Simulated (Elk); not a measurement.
# Band structure of ThSi2

```yaml
crystal:
  lattice:
    - [4.12727, 0.00000, 0.00000]
    - [-2.06364, 3.57432, 0.00000]
    - [0.00000, 0.00000, 4.16199]
  atoms:
    - { symbol: Th, position: [0.00000, 0.00000, 0.00000] }
    - { symbol: Si, position: [0.66667, 0.33333, 0.50000] }
    - { symbol: Si, position: [0.33333, 0.66667, 0.50000] }
```

Atom numbers follow the list: Th1, Si2, Si3.

The conventional cell has a = 4.127 Å, b = 4.127 Å, c = 4.162 Å, α = 90.00°, β = 90.00°, γ = 120.00°. Around Th (atom 1) lie 12 Si at 3.16 Å. Si (atom 2) is surrounded by 3 Si at 2.38 Å.

The cell was built from the prototype and relaxed in the same program, and has space group P6/mmm; it needn't be a known or the stable phase.

Spin–orbit coupling is left out, though it moves levels of the heavy atoms by tenths of an eV or more.

Theory: DFT, PBE, all-electron APW+lo, Dirac cores, scalar-relativistic bands in Elk 11.2.3 with local patches.

Sampling and basis: a Γ-centred 8×8×7 k mesh, Fermi–Dirac smearing of 0.0272 eV, R·Kmax = 8 on the mean sphere radius, lmax = 10, no spin polarisation; local orbitals for empty d or f shells were added to the species files; no run of a second program bears this one out, and levels, gaps and moments can depend on Elk's basis and start.

Points in fractions of the reciprocal vectors of this cell: Γ (0, 0, 0), M (0.5, 0, 0), K (0.333, 0.333, 0), A (0, 0, 0.5), L (0.5, 0, 0.5), H (0.333, 0.333, 0.5). The path joins them by straight lines in the order Γ–M–K–Γ–A–L–H–A–L; legs that retrace an earlier one aren't tabulated. Energies are in eV from the Fermi level.

Problem. List the levels at Γ between -5 and 5 eV.

Solution. -3.47 (×2), -2.05, -2.02, -1.93, 0.35 (×2), 1.78 (×2), 2.84 (×2), 2.95, 3.16, 3.43, 3.86 (×2), 4.31, 4.50 (×2), 4.78.

Problem. List the levels at M between -5 and 5 eV.

Solution. -3.55, -3.02, -2.93, -0.28, 1.31, 1.42, 1.85, 2.37, 2.54, 2.59, 2.73, 3.14, 3.45, 4.07, 4.36.

Problem. List the levels at A between -5 and 5 eV.

Solution. -2.84 (×2), -1.32 (×2), -0.53, 0.25 (×3), 1.47, 2.69 (×2), 2.95, 3.17, 3.29 (×2).

Problem. What is the band gap?

Solution. none: bands cross the Fermi level, a metal.

Time and hardware: the Elk run behind this (3 atoms in its input) took 1.9 min of wall time on one thread of AMD EPYC 7R43 (Zen 3). The command was `OMP_NUM_THREADS=1 elk`. The host was shared with other jobs.
